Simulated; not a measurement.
## Calculated with an electronic-structure code: NbN, relaxation

The input file (plane waves):

```yaml
crystal:
  lattice:
    - [2.24634153, 2.24634153, 0.0]
    - [-2.24634153, 2.24634153, 0.0]
    - [0.0, 0.0, 4.49268307]
  atoms:
    - { symbol: Nb, position: [0.0, 0.0, 0.0], spin: 2.0 }
    - { symbol: Nb, position: [0.5, 0.5, 0.5], spin: 2.0 }
    - { symbol: "N", position: [0.0, 0.0, 0.5] }
    - { symbol: "N", position: [0.5, 0.5, 0.0] }
kpoints:
  mp_grid: { grid: [7, 7, 5], shift: [0, 0, 0] }
magnetization:
  spin_polarized: true
scf:
  occupations: { method: fermi_dirac }
  lower_state_search: "off"
hamiltonian:
  pseudopotentials: { kind: paw }
  xc: pbe
basis:
  ecutwfc: 420
  fft_grid_basis: typed
relax:
  max_steps: 60
  cell: { p_target: 0.0 }
  f_tol: 0.03
output:
  forces: true
  stress: true
  eigenvalues: true
  bader: true
  populations: true
  elf: true
  write_potential: true
  volumetric_format: npy
  dos:
    e_range: [-12, 8]
    de: 0.05
    projected: { site_lists: { "N": ["N"], Nb: [Nb] } }
  write_density: true
checkpoint:
  read: saved_state
```

Launch command:

```bash
dft run input.yaml --threads 2 --pin off --max-ram 4096MiB --backend cpu --events-out ev --progress --plain --runs-dir out
```

Origin of the cell: a known structure type with other elements, at an estimated volume, so it need not be a known compound.

The smearing width isn't typed, so it takes its default of 0.1 eV.

The saved state is a converged single point of the same cell.

Steps («new basis» is an SCF on plane waves selected anew at the same cell):

```
step  ΔF (meV/atom)  max force component (eV/Å)  P (GPa)  volume (Å³)  SCF iterations   step was
   1            0.0                       0.000   -13.37        45.34              11   accepted
   2          -19.5                       0.000     7.44        42.24               8   accepted
   3          -24.4                       0.000    -0.58        43.30               7   accepted
   4          -24.5                       0.000    -0.02        43.22               6   accepted
   5          -23.4                       0.000    -0.18        43.22               6  new basis
   6          -23.4                       0.000     0.00        43.20               6   accepted
   7          -23.4                       0.000     0.00        43.20               3  new basis
```

Step 1, with forces in eV/Å:

```xyz
4
Lattice="2.246 2.246 0.000 -2.246 2.246 0.000 0.000 0.000 4.493" Properties=species:S:1:pos:R:3:forces:R:3 pbc="T T T" step=1
Nb    0.000    0.000    0.000    0.000    0.000    0.000
Nb    0.000    2.246    2.246    0.000    0.000    0.000
N     0.000    0.000    2.246    0.000    0.000    0.000
N     0.000    2.246    0.000    0.000    0.000    0.000
```

Step 2, with forces in eV/Å:

```xyz
4
Lattice="2.194 2.194 0.000 -2.194 2.194 0.000 0.000 0.000 4.388" Properties=species:S:1:pos:R:3:forces:R:3 pbc="T T T" step=2
Nb    0.000    0.000    0.000    0.000    0.000    0.000
Nb    0.000    2.194    2.194    0.000    0.000    0.000
N     0.000    0.000    2.194    0.000    0.000    0.000
N     0.000    2.194    0.000    0.000    0.000    0.000
```

Step 3, with forces in eV/Å:

```xyz
4
Lattice="2.212 2.212 0.000 -2.212 2.212 0.000 0.000 0.000 4.424" Properties=species:S:1:pos:R:3:forces:R:3 pbc="T T T" step=3
Nb    0.000    0.000    0.000    0.000    0.000    0.000
Nb    0.000    2.212    2.212    0.000    0.000    0.000
N     0.000    0.000    2.212    0.000    0.000    0.000
N     0.000    2.212    0.000    0.000    0.000    0.000
```

Step 5, with forces in eV/Å:

```xyz
4
Lattice="2.211 2.211 0.000 -2.211 2.211 0.000 0.000 0.000 4.422" Properties=species:S:1:pos:R:3:forces:R:3 pbc="T T T" step=5
Nb    0.000    0.000    0.000    0.000    0.000    0.000
Nb    0.000    2.211    2.211    0.000    0.000    0.000
N     0.000    0.000    2.211    0.000    0.000    0.000
N     0.000    2.211    0.000    0.000    0.000    0.000
```

Step 7, with forces in eV/Å:

```xyz
4
Lattice="2.210 2.210 0.000 -2.210 2.210 0.000 0.000 0.000 4.421" Properties=species:S:1:pos:R:3:forces:R:3 pbc="T T T" step=7
Nb    0.000    0.000    0.000    0.000    0.000    0.000
Nb    0.000    2.210    2.211    0.000    0.000    0.000
N     0.000    0.000    2.211    0.000    0.000    0.000
N     0.000    2.210    0.000    0.000    0.000    0.000
```

```
Free energy lowered by                                                                 : 23.4 meV/atom
Volume change                                                                          : -4.73 %
Final pressure                                                                         : 0.00 GPa
Relaxation steps listed                                                                : 7
Formation energy (elements under the same functional, gases as molecules, uncorrected) : -0.966 eV/atom
```

Caveats: a starting moment was lost; no moments, though an odd count or open d shells may carry them; the relaxation held the start's symmetry, so the end may be a saddle point.

It ran for 25 s of wall time on 2 CPU thread(s) of a shared host, from a saved density.
